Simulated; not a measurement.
**Equation of state of rhodium, bcc**

These are results of DFT, RPBE, plane waves (420 eV) with PAW, scalar-relativistic, not measurements. (PAW data from PBE, frozen cores regenerated.)

The cell is scaled uniformly from the relaxed one, with fractional coordinates and shape fixed. Energies are extrapolated to zero smearing, pressures are those at the given smearing. Magnetic state: spin not included.

| V (Å³/atom) | E − E₀ (meV/atom) | P (GPa) |
| --- | --- | --- |
| 13.015 | 178.4 | 37.89 |
| 13.606 | 70.9 | 22.04 |
| 14.198 | 15.2 | 9.66 |
| 14.790 | 0.0 | -0.01 |
| 15.381 | 16.5 | -7.55 |
| 15.973 | 57.6 | -13.39 |
| 16.564 | 117.6 | -17.88 |

Question: Fit a third-order Birch-Murnaghan equation.

Answer: V₀ = 14.75 Å³/atom, B₀ = 215 GPa, B₀′ = 5.2.

Time and hardware: 7 timed runs behind this (RPBE equation of state) took 0.72 to 1.5 s of wall time each (median 0.8 s), on 2 threads (processor not recorded). The program was a development build.
